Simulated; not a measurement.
## B on Li(100): change of the work function

Aim: the work function of Li(100) at several coverages of B (bridge site), and the dipole that each adsorbate carries.

Program: an electronic-structure code. Level of theory: plane-wave DFT, PBE-D3(BJ), built-in PAW. Results are calculated unless marked as measured.

Report form: the programs' logs are mostly left out.

**1. Starting point**

The cell holds 5 atoms: 5 Li. Cell: a = 3.490 Å, b = 3.490 Å, c = 24.980 Å, α = 90.0°, β = 90.0°, γ = 90.0°. Vacuum lies along c.

**2. The clean slab**

The bare slab comes first, as the zero from which every change is counted. The two lowest layers are held at bulk places and the upper ones relax. The dipole correction removes the false field that a one-sided slab makes across the periodic vacuum, so each face gets a flat vacuum level of its own.

input.yaml reads:

```yaml
crystal:
  lattice:
    - [3.49, 0.0, 0.0]
    - [0.0, 3.49, 0.0]
    - [0.0, 0.0, 24.98]
  atoms:
    - { symbol: Li, position: [0.0, 0.0, 0.3602882306] }
    - { symbol: Li, position: [0.5, 0.5, 0.4301441153] }
    - { symbol: Li, position: [0.0, 0.0, 0.5] }
    - { symbol: Li, position: [0.5, 0.5, 0.5698558847] }
    - { symbol: Li, position: [0.0, 0.0, 0.6397117694] }
kpoints:
  mp_grid: { grid: [9, 9, 1] }
hamiltonian:
  xc: pbe
  dispersion: d3bj
scf:
  occupations: { method: fermi_dirac, width: 0.1 }
  convergence: { dr2_threshold: 1.0e-08 }
efield:
  axis: 3
  dipole_correction: true
  ramp_position: 0.97
  ramp_width: 0.06
relax:
  f_tol: 0.02
  max_steps: 60
  constraints: [{ sites: [0, 1] }]
output:
  write_potential: true
  write_density: true
  volumetric_format: npy
```

Command:

```sh
$ dft run input.yaml --threads 4 --pin off --max-ram 6144MiB --backend cpu --events-out ev --progress --plain --runs-dir out
```

It took 14 s on 4 threads of Arm Neoverse N1, shared host; peak memory 0.44 GiB.

The steps of the relaxation:

```tsv
step	energy less that of the first step (eV)	largest force component (eV/Å)
1	0.0000	0.1184
2	-0.0228	0.0562
3	-0.0345	0.0418
4	-0.0362	0.0342
5	-0.0369	0.0032
```

Forces are held to the 8 operations that the run works with; a distortion that breaks them can't arise in this run.

The atoms that moved most (Å):

```tsv
atom	dx	dy	dz	length
Li5	0.000	0.000	-0.471	0.471
Li4	0.000	0.000	-0.413	0.413
Li3	0.000	0.000	-0.209	0.209
```

Final coordinates:

```xyz
5
Lattice="3.4900 0.0000 0.0000 0.0000 3.4900 0.0000 0.0000 0.0000 24.9800" Properties=species:S:1:pos:R:3
Li    0.0000    0.0000    9.0000
Li    1.7450    1.7450   10.7450
Li    0.0000    0.0000   12.2812
Li    1.7450    1.7450   13.8222
Li    0.0000    0.0000   15.5093
```

This step gave:

- energy at zero smearing: -1023.3649 eV
- work function, upper face: 2.943 eV
- dipole along the normal: -9.65e-4 e·Å

Running mean over 1.745 Å of the planar mean; the ramp of the sawtooth is left out. The electron's electrostatic potential energy less the Fermi level by z:

z (Å), electron's electrostatic potential energy less the Fermi level (eV) and a bar from the least value:
```
        4       2.93 ##############################
        5       2.92 ##############################
        6       2.87 #############################
        7       2.57 ###########################
        8       1.00 ################
        9      -0.77 ##
       10      -0.67 ###
       11      -0.85 ##
       12      -0.92 #
       13      -1.07 
       14      -0.72 ###
       15      -0.88 #
       16      -0.28 ######
       17       2.10 ########################
       18       2.80 #############################
       19       2.92 ##############################
       20       2.94 ##############################
       21       2.94 ##############################
```

The relaxation took 5 steps and lowered the energy by 0.037 eV; the largest force on the free atoms ends at 0.0032 eV/Å.

The work function of the upper face is 2.94 eV.

**3. The covered slab, k-mesh 3×3×1, coverage 0.111 ML**

System of this step: Li45B (B/Li(100)). The cell holds 46 atoms: 45 Li and 1 B. Cell: a = 10.470 Å, b = 10.470 Å, c = 25.713 Å, α = 90.0°, β = 90.0°, γ = 90.0°. Vacuum lies along c.

The clean slab as it ended is repeated in the plane and the adsorbate is set on one face; the cell's size fixes the coverage, and the k-mesh shrinks with it to keep the sampling density about even. Adsorbate and upper layers relax, since the dipole depends on the height.

input.yaml reads:

```yaml
crystal:
  lattice:
    - [10.47, 0.0, 0.0]
    - [0.0, 10.47, 0.0]
    - [0.0, 0.0, 25.7132200435]
  atoms:
    - { symbol: Li, position: [0.0, 0.0, 0.3500145056] }
    - { symbol: Li, position: [0.1666666667, 0.1666666667, 0.4178784291] }
    - { symbol: Li, position: [0.0, 0.0, 0.477622653] }
    - { symbol: Li, position: [0.1666666667, 0.1666666667, 0.537550576] }
    - { symbol: Li, position: [0.0, 0.0, 0.6031652241] }
    - { symbol: Li, position: [0.0, 0.3333333333, 0.3500145056] }
    - { symbol: Li, position: [0.1666666667, 0.5, 0.4178784291] }
    - { symbol: Li, position: [0.0, 0.3333333333, 0.477622653] }
[... 34 atom lines left out ...]
    - { symbol: Li, position: [0.6666666667, 0.6666666667, 0.477622653] }
    - { symbol: Li, position: [0.8333333333, 0.8333333333, 0.537550576] }
    - { symbol: Li, position: [0.6666666667, 0.6666666667, 0.6031652241] }
    - { symbol: B, position: [0.1666666667, 0.0, 0.6499854944] }
kpoints:
  mp_grid: { grid: [3, 3, 1] }
hamiltonian:
  xc: pbe
  dispersion: d3bj
scf:
  occupations: { method: fermi_dirac, width: 0.1 }
  convergence: { dr2_threshold: 1.0e-08 }
efield:
  axis: 3
  dipole_correction: true
  ramp_position: 0.97
  ramp_width: 0.06
relax:
  f_tol: 0.02
  max_steps: 60
  constraints:
    - { sites: [0, 1, 5, 6, 10, 11, 15, 16, 20, 21, 25, 26, 30, 31, 35, 36, 40, 41] }
output:
  bader: true
  write_potential: true
  write_density: true
  volumetric_format: npy
```

Wall time 36 min (4 threads); peak memory 5.5 GiB.

Step by step:

```tsv
step	energy less that of the first step (eV)	largest force component (eV/Å)
1	0.0000	0.4400
2	-0.2722	0.6158
3	-0.5291	0.8296
4	-0.7596	1.0057
5	-1.0014	0.9153
6	-1.1789	0.5599
7	-1.2941	0.3024
8	-1.3947	0.2334
9	-1.4967	0.2742
10	-1.6124	0.3203
11	-1.7465	0.3387
12	-1.8812	0.2677
13	-2.0002	0.1720
14	-2.1047	0.1072
15	-2.2081	0.1266
16	-2.2760	0.0890
17	-2.3222	0.0448
18	-2.3468	0.0545
19	-2.3513	0.0533
20	-2.3559	0.0091
```

The run keeps the 4 symmetry operations that it works with, so distortions that break them were not tested.

The atoms that moved most (Å):

```tsv
atom	dx	dy	dz	length
B46	0.000	0.000	-3.512	3.512
Li20	-0.243	0.000	-0.564	0.614
Li5	0.243	0.000	-0.564	0.614
Li14	0.000	-0.346	-0.116	0.365
Li4	0.000	0.346	-0.116	0.365
Li3	-0.096	0.000	-0.176	0.200
Li18	0.096	0.000	-0.176	0.200
Li15	-0.050	-0.081	0.016	0.096
```

This step gave:

- energy at zero smearing: -9364.5305 eV
- work function, upper face: 2.934 eV
- work function, lower face: 2.911 eV
- dipole along the normal: -0.01428 e·Å
- step between the vacuum levels: 0.02357 eV

Running mean over 1.745 Å of the planar mean; the ramp of the sawtooth is left out. Table of electron's electrostatic potential energy less the Fermi level by z:

```tsv
z (Å)	electron's electrostatic potential energy less the Fermi level (eV)
3.0	2.91
3.5	2.91
4.0	2.91
4.5	2.91
5.0	2.90
5.5	2.89
6.0	2.85
6.5	2.76
7.0	2.55
7.5	2.07
8.0	0.987
8.5	-0.281
9.0	-0.773
9.5	-0.770
10.0	-0.680
10.5	-0.701
11.0	-0.978
11.5	-1.24
12.0	-0.999
12.5	-1.08
13.0	-1.33
13.5	-1.16
14.0	-1.05
14.5	-1.00
15.0	-0.874
15.5	-0.636
16.0	0.0705
16.5	1.29
17.0	2.23
17.5	2.63
18.0	2.81
18.5	2.89
19.0	2.92
19.5	2.93
20.0	2.93
20.5	2.93
21.0	2.93
21.5	2.93
22.0	2.93
22.5	2.93
```

The relaxation took 20 steps and lowered the energy by 2.4 eV; the largest force on the free atoms ends at 0.0091 eV/Å.

The covered face has 2.93 eV, -0.01 eV against the clean one; the bare back face has moved by -0.02 eV, a measure of how thin the slab is. The added atoms end 2.3 Å under the highest substrate atom on average, so this is no overlayer any more.

**4. The covered slab, k-mesh 5×5×1, coverage 0.25 ML**

System of this step: Li20B (B/Li(100)). The cell holds 21 atoms: 20 Li and 1 B. Its edges and angles: a = 6.980 Å, b = 6.980 Å, c = 25.713 Å, α = 90.0°, β = 90.0°, γ = 90.0°. Vacuum lies along c.

Another coverage, to see how the dipoles act on each other as their distance changes.

input.yaml reads:

```yaml
crystal:
  lattice:
    - [6.98, 0.0, 0.0]
    - [0.0, 6.98, 0.0]
    - [0.0, 0.0, 25.7132200435]
  atoms:
    - { symbol: Li, position: [0.0, 0.0, 0.3500145056] }
    - { symbol: Li, position: [0.25, 0.25, 0.4178784291] }
    - { symbol: Li, position: [0.0, 0.0, 0.477622653] }
    - { symbol: Li, position: [0.25, 0.25, 0.537550576] }
    - { symbol: Li, position: [0.0, 0.0, 0.6031652241] }
    - { symbol: Li, position: [0.0, 0.5, 0.3500145056] }
    - { symbol: Li, position: [0.25, 0.75, 0.4178784291] }
    - { symbol: Li, position: [0.0, 0.5, 0.477622653] }
    - { symbol: Li, position: [0.25, 0.75, 0.537550576] }
    - { symbol: Li, position: [0.0, 0.5, 0.6031652241] }
    - { symbol: Li, position: [0.5, 0.0, 0.3500145056] }
    - { symbol: Li, position: [0.75, 0.25, 0.4178784291] }
    - { symbol: Li, position: [0.5, 0.0, 0.477622653] }
    - { symbol: Li, position: [0.75, 0.25, 0.537550576] }
    - { symbol: Li, position: [0.5, 0.0, 0.6031652241] }
    - { symbol: Li, position: [0.5, 0.5, 0.3500145056] }
    - { symbol: Li, position: [0.75, 0.75, 0.4178784291] }
    - { symbol: Li, position: [0.5, 0.5, 0.477622653] }
    - { symbol: Li, position: [0.75, 0.75, 0.537550576] }
    - { symbol: Li, position: [0.5, 0.5, 0.6031652241] }
    - { symbol: B, position: [0.25, 0.0, 0.6499854944] }
kpoints:
  mp_grid: { grid: [5, 5, 1] }
hamiltonian:
  xc: pbe
  dispersion: d3bj
scf:
  occupations: { method: fermi_dirac, width: 0.1 }
  convergence: { dr2_threshold: 1.0e-08 }
efield:
  axis: 3
  dipole_correction: true
  ramp_position: 0.97
  ramp_width: 0.06
relax:
  f_tol: 0.02
  max_steps: 60
  constraints: [{ sites: [0, 1, 5, 6, 10, 11, 15, 16] }]
output:
  bader: true
  dos: { projected: true, e_range: [-8, 4] }
  write_potential: true
  write_density: true
  volumetric_format: npy
  elf: true
```

The job ended after 11 min (4 threads; peak memory 1.9 GiB).

Step by step:

```tsv
step	energy less that of the first step (eV)	largest force component (eV/Å)
1	0.0000	0.4508
2	-0.2929	0.6731
3	-0.5460	0.8404
4	-0.7621	0.9686
5	-0.9909	0.8546
6	-1.1508	0.5305
7	-1.2560	0.3219
8	-1.3676	0.3287
9	-1.5009	0.3881
10	-1.6639	0.4475
11	-1.8492	0.4671
12	-2.0199	0.3613
13	-2.1479	0.1812
14	-2.2292	0.1002
15	-2.2888	0.1172
16	-2.3317	0.0839
17	-2.3667	0.0614
18	-2.3934	0.0697
19	-2.4044	0.0717
20	-2.4068	0.0127
```

Forces are held to the 4 operations that the run works with; a distortion that breaks them can't arise in this run.

The atoms that moved most (Å):

```tsv
atom	dx	dy	dz	length
B21	0.000	0.000	-3.534	3.534
Li15	-0.229	0.000	-0.579	0.622
Li5	0.229	0.000	-0.579	0.622
Li9	0.000	-0.308	-0.115	0.329
Li4	0.000	0.308	-0.115	0.329
Li13	0.089	0.000	-0.197	0.216
Li3	-0.089	0.000	-0.197	0.216
Li8	-0.060	0.000	-0.104	0.120
```

Final coordinates:

```
Li B
1.0
     6.98000    0.00000    0.00000
     0.00000    6.98000    0.00000
     0.00000    0.00000   25.71322
Li B
20 1
Cartesian
  0.0000 0.0000 9.0000
  1.7450 1.7450 10.7450
  -0.0886 0.0000 12.0845
  1.7450 2.0526 13.7068
  0.2286 0.0000 14.9303
  0.0000 3.4900 9.0000
  1.7450 5.2350 10.7450
  -0.0603 3.4900 12.1770
  1.7450 4.9274 13.7068
  -0.0712 3.4900 15.4988
  3.4900 0.0000 9.0000
  5.2350 1.7450 10.7450
  3.5786 0.0000 12.0845
  5.2350 1.7868 13.7211
  3.2614 0.0000 14.9303
  3.4900 3.4900 9.0000
  5.2350 5.2350 10.7450
  3.5503 3.4900 12.1770
  5.2350 5.1932 13.7211
  3.5612 3.4900 15.4988
  1.7450 0.0000 13.1790
```

This step gave:

```
energy at zero smearing        : -4247.6939 eV
work function, upper face      : 2.929 eV
work function, lower face      : 2.884 eV
dipole along the normal        : -0.01212 e·Å
step between the vacuum levels : 0.04502 eV
```

The density of states has structure finer than the step of the table below, so its rows give means over 0.5 eV, whole bins alone (the curve runs from -8 to 1.98 eV). Peaks (eV: height): -5.77: 92.4, -2.32: 36.3, -1.38: 36.5, 0.39: 45.8, 1.32: 19.1, 1.74: 18.6, 1.95: 23.9.

Density of states against energy, zero at the Fermi level; means over each step:

```tsv
energy (eV)	density of states (states/eV a cell)
-6.5	0
-6.0	4.62
-5.5	0.924
-5.0	0
-4.5	0
-4.0	0
-3.5	0
-3.0	3.27
-2.5	4.29
-2.0	3.49
-1.5	8.56
-1.0	7.98
-0.5	8.70
0.0	8.89
0.5	13.1
1.0	8.99
1.5	9.40
```

Projected DOS per atom over height of the atomic layer and energy from the Fermi level. Layers: Li4 Li4 Li4 B Li4 Li2 Li2 from below.

Values in states/eV, 22 rows by 7 columns, each cell a mean:
```
0.1 0.1 0.1 0.9 0.1 0.4 0.2
0.1 0.1 0.1 0.9 0.2 0.2 0.2
0.2 0.2 0.1 0.6 0.2 0.2 0.3
0.4 0.4 0.3 0.8 0.3 0.3 0.4
0.3 0.2 0.2 1.6 0.2 0.3 0.3
0.5 0.2 0.3 1.5 0.3 0.2 0.5
0.5 0.3 0.3 1.7 0.2 0.3 0.4
0.3 0.3 0.2 1.8 0.3 0.3 0.3
0.2 0.3 0.2 0.9 0.3 0.2 0.3
0.2 0.3 0.2 0.5 0.2 0.1 0.2
0.1 0.3 0.3 0.3 0.2 0.0 0.1
0.0 0.0 0.0 0.0 0.0 0.0 0.0
0.0 0.0 0.0 0.0 0.0 0.0 0.0
0.0 0.0 0.0 0.0 0.0 0.0 0.0
0.0 0.0 0.0 0.0 0.0 0.0 0.0
0.0 0.0 0.0 0.0 0.0 0.0 0.0
0.0 0.0 0.0 0.8 0.0 0.0 0.0
0.0 0.0 0.1 2.1 0.1 0.1 0.0
0.0 0.0 0.0 0.0 0.0 0.0 0.0
0.0 0.0 0.0 0.0 0.0 0.0 0.0
0.0 0.0 0.0 0.0 0.0 0.0 0.0
0.0 0.0 0.0 0.0 0.0 0.0 0.0
```
Columns: height of the atomic layer (Å) from 9 to 15.5 (not evenly spaced); rows upwards: energy from the Fermi level (eV) from -7.96 to 1.95.

Electrostatic potential energy in the ca plane at fractional y = 0.000, with atoms of Li and B within 0.2 Å of it. With pseudopotentials it is smooth inside the atoms' cores, unlike the true potential.

Ten even steps from '0' (-31 eV) to '9' (2 eV), each cell a mean:
```
99999999986102789983004899863368999999999999
99999999988656899987447999987889999999999999
99999999998888999998889999999999999999999999
99999999999999999999999999999999999999999999
99999999999999999999999999999999999999999999
99999999999999999999999999999999999999999999
99999999998888999998889999999999999999999999
99999999988546899986447899987789999999999999
99999999986102689983004899852368999999999999
99999999985001689984004899820048999999999999
99999999987324799987447899830048999999999999
99999999998778899999888888874578999999999999
99999999999999999999985226898889999999999999
99999999999999999999982002899999999999999999
99999999999999999999982002899999999999999999
99999999999999999999986226898889999999999999
99999999998777899999888888874578999999999999
99999999987314799987447899830048999999999999
99999999985001689983004899820048999999999999
```
Columns run along c (16.0 Å, from fractional 0.18 to 0.80 of the cell; values clipped at the 3rd and 97th percentile), rows up along a (7.0 Å). Atoms in or near the plane, at fractional coordinates: Li at (0.35, 0.00), Li at (0.47, 0.99), Li at (0.58, 0.03), Li at (0.35, 0.50), Li at (0.47, 0.51), Li at (0.58, 0.47), B at (0.51, 0.25).

ELF in the ca plane at fractional y = 0.000, with atoms of Li and B within 0.2 Å of it. It is the smooth field of the valence electrons, not physical close to the nuclei.

Ten even steps from '0' (0.00 × 1e-1) to '9' (9.82 × 1e-1), each cell a mean:
```
00000000000895036403992033104400111000000000
00000001100120157520220144310002332100000000
00000011221112577752112455654455543110000000
00000012345556777777656666777777653210000000
00000012345677777778777666778877653210000000
00000012345556777777656666777777653210000000
00000011221002577752101355554455543110000000
00000001100120157520330134300002332100000000
00000000001895036403992033115400111000000000
00000001001997025303981144049940000000000000
00000011100462035310221576128830000000000000
00000012220000255421136787512100000000000000
00000013455445665445677567852112210000000000
00000123567787765446785116887654311000000000
00000123567777765446786116887554311000000000
00000013454445665444677567752111110000000000
00000012220000255421136787512200000000000000
00000011100462035310221576139930000000000000
00000001001997025303992144049940000000000000
```
Columns run along c (16.0 Å, from fractional 0.18 to 0.80 of the cell), rows up along a (7.0 Å). Atoms in or near the plane, at fractional coordinates: Li at (0.35, 0.00), Li at (0.47, 0.99), Li at (0.58, 0.03), Li at (0.35, 0.50), Li at (0.47, 0.51), Li at (0.58, 0.47), B at (0.51, 0.25).

Valence density in the ca plane at fractional y = 0.000, with atoms of Li and B within 0.2 Å of it. It is the smooth field of the valence electrons, not physical close to the nuclei.

Ten steps, logarithmic in the rise over the least value, from '0' (0.0 e/Å³) to '9' (7.4 e/Å³), each cell a mean:
```
00000000001786211115994111125410000000000000
00000000000232111112441111111100000000000000
00000000000011111111111111111000000000000000
00000000000001111111111111111000000000000000
00000000000001111111111111111000000000000000
00000000000001111111111111111000000000000000
00000000000011111111111111111000000000000000
00000000000242111112551111111100000000000000
00000000001796211115994111136520000000000000
00000000001897211115994111169840000000000000
00000000001564111112552222259840000000000000
00000000000111111111123333224310000000000000
00000000000011111111234444321100000000000000
00000000000011111111234444321100000000000000
00000000000011111111234444321100000000000000
00000000000011111111234444321100000000000000
00000000000111111111223333224410000000000000
00000000001564111112552222259840000000000000
00000000002897211115994111169840000000000000
```
Columns run along c (16.0 Å, from fractional 0.18 to 0.80 of the cell), rows up along a (7.0 Å). Atoms in or near the plane, at fractional coordinates: Li at (0.35, 0.00), Li at (0.47, 0.99), Li at (0.58, 0.03), Li at (0.35, 0.50), Li at (0.47, 0.51), Li at (0.58, 0.47), B at (0.51, 0.25).

The relaxation took 20 steps and lowered the energy by 2.4 eV; the largest force on the free atoms ends at 0.013 eV/Å.

By hand: a sheet of dipoles makes a step −p/(ε₀A) in the electron's potential. With e/ε₀ = 180.95 V·Å, p = -0.01212 e·Å and A = 48.72 Å², that is −180.95 × (-0.01212) / 48.72 = +0.045 eV, and the two vacuum levels of the run differ by +0.045 eV.

The covered face has 2.93 eV, -0.01 eV against the clean one; the bare back face has moved by -0.04 eV, a measure of how thin the slab is. The added atoms end 2.3 Å under the highest substrate atom on average, so this is no overlayer any more.

(Part 1 of 2 ends here.)

[Logs are printed without paths, hosts, clocks, repeated set-up lines and the standing remarks that a program may print on its own settings, such as how far it seeks lower states.]

[Hosts, paths, dates, database ids (printed as entryN), source tags and the programs' standing remarks are cut or masked in the printed files.]

[Maps of the electrostatic potential energy from the program leave out the sawtooth potential of an applied field or a dipole correction, so their vacuum need not be flat; planar profiles and work functions include it.]

[The density of states shown here was stored with 400 of the rows of the run's finer table, so its peaks can read low, often by over a quarter, or be missed, and its means over a window can be off by a tenth or more.]
